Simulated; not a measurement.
WO2 at a changed volume: Coordination and 17O quadrupole coupling

Cell: a diffraction structure from the COD, relaxed with PBE at fixed cell and then changed (volume scaled by 0.98, ions relaxed).

Space group P2_1/c (No. 14); a = 5.5261, b = 4.8657, c = 5.6264 Å, β = 120.44°.

| site | Wyckoff | site symmetry | x | y | z |
| --- | --- | --- | --- | --- | --- |
| W | 4e | 1 | 0.7690 | 0.0070 | 0.7838 |
| O5 | 4e | 1 | 0.8852 | 0.7812 | 0.1223 |
| O9 | 4e | 1 | 0.6101 | 0.3031 | 0.9060 |

One atom of each set is listed.

Level of theory: DFT, PBE, plane waves and PAW, scalar-relativistic, collinear spin, 420 eV cutoff, Γ-centred 8×8×8 k-points, Fermi–Dirac smearing 0.05 eV. Start moments as typed (μB): 2 on each W, none on the rest.

Q(17O) = -25.58 mb.

Question: Order the O environments from the weakest to the strongest quadrupole coupling.
A. O5: 3 W at 1.95–2.00 Å; also 1 W at 3.18 Å
B. O9: 3 W at 1.98–2.06 Å; also 1 W at 3.32 Å

Answer: B (1.62 MHz, η = 0.70), A (1.94 MHz, η = 0.57).

At O9 V_zz stands upright on the plane through its three neighbours (within 2°).

The run finds no gap above 0.1 eV (a metal, or nearly one), so the gradients can move by 10 % or more with the k-mesh. Without spin–orbit coupling the gradients at and beside W can be off by some per cent, at some sites by more. At this changed cell the PBE pressure is 13 GPa. The start moments die out, and the run ends without spin.

The run behind this (12 atoms in its input) needed 2.7 min of wall time on 4 threads of Intel Xeon Platinum 8259CL (Skylake/Cascade Lake), with a peak memory of 2.6 GiB. The command was `dft run input.yaml --threads 4 --pin off --max-ram 8192MiB --backend cpu --events-out ev --progress --plain --runs-dir out`. The host was shared, and the program was a development build.
